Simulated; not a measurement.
A series in temperature on CsH

All results are calculated. Harmonic vibrational free energy, entropy and heat capacity at constant volume, per atom, from the force constants of a q mesh, imaginary modes left out; plane waves with PAW datasets, Gamma-centred k mesh.

Structure of every row (space group Fm-3m, No. 225):
```
CsH
1.0
      3.9400    -2.2753    -0.0634
      3.9400     2.2753    -0.0634
     -2.5674     0.0000     3.7571
Cs H
1 1
Direct
  0.00000 0.00000 0.50000
  0.50000 0.50000 0.00000
```

Settings of every row: functional PBE; dispersion none; spin none; wave cutoff 420 eV; k mesh 8x8x8; occupations fixed; smearing width 0 eV; pressure 0 GPa; phonon method linear response; q mesh 4x4x4.

Limits: image ties in doubt; no spin-orbit coupling, which can matter with elements this heavy; the cell comes from a prototype or a list of computed structures and needn't be the stable phase.

```csv
row,temperature (K),phonon heat capacity (kB/atom),phonon entropy (kB/atom),phonon free energy (meV/atom)
1,200,2.115,3.568,12.1
2,300,2.483,4.503,-22.8
3,400,2.674,5.246,-64.9
4,500,2.78,5.855,-112.9
5,600,?,?,?
6,700,2.882,6.809,-222.4
7,800,2.908,7.196,-282.8
8,900,2.927,7.54,-346.3
9,1000,2.94,7.849,-412.6
```

Question: what phonon heat capacity and phonon entropy should row 5 give?

Worked fit of phonon heat capacity. At high temperature a harmonic heat capacity falls short of its limit by a term in 1/T², so take t = (100 K / T)². The shown rows have t = 0.25, 0.11111, 0.0625, 0.04, 0.02041, 0.01562, 0.01235, 0.01. Least squares give phonon heat capacity = 2.9919 − 5.52 × t + 8.059 × t² kB/atom; a straight line predicts inner rows, each left out in turn, worse (root mean square 0.047 against 0.0065 kB/atom). The rows lie off it by -0.001, 0.005, -0.004, -0.004, -0.001, 0.000, 0.002, 0.002 (root mean square 0.0029 kB/atom), a smooth pattern that one more power would take up: the form is only approximate. The constant, 2.9919 kB/atom, is to be held against the harmonic limit of 3 k_B an atom. The withheld row has t = 0.02778, so the fit gives 2.9919 − 5.52 × (0.02778) + 8.059 × (0.02778)² = 2.845 kB/atom.

The calculation gave 2.842 kB/atom. The fit lies 0.003 kB/atom (0.36 % of the column's range) above it; its largest miss of a shown row is 0.005 kB/atom.

Worked fit of phonon entropy. Entropy rises as the heat capacity times the change of ln T, so take t = ln(T / 300 K). The shown rows have t = -0.4055, 0, 0.2877, 0.5108, 0.8473, 0.9808, 1.0986, 1.204. Least squares give phonon entropy = 4.5199 + 2.47308 × t + 0.25168 × t² kB/atom; a straight line predicts inner rows, each left out in turn, worse (root mean square 0.06 against 0.014 kB/atom). The rows lie off it by 0.010, -0.017, -0.006, 0.006, 0.013, 0.008, -0.001, -0.013 (root mean square 0.01 kB/atom), a smooth pattern that one more power would take up: the form is only approximate. The slope at t = 0, 2.47 kB/atom, estimates the heat capacity at 300 K. The withheld row has t = 0.6931, so the fit gives 4.5199 + 2.47308 × (0.6931) + 0.25168 × (0.6931)² = 6.355 kB/atom.

The calculation gave 6.368 kB/atom. The fit lies 0.013 kB/atom (0.3 % of the column's range) below it; its largest miss of a shown row is 0.017 kB/atom.

The other values of row 5: phonon free energy -165.6 meV/atom.

Run time: the PBE phonon run behind this took 38 min (wall time) on one thread of Arm Neoverse V1, with a peak memory of 1.1 GiB. The command was `dft run input.yaml --threads 1 --pin off --max-ram 3072MiB --backend cpu --events-out ev --progress --plain --runs-dir out`. The host was shared, and the program was a development build.
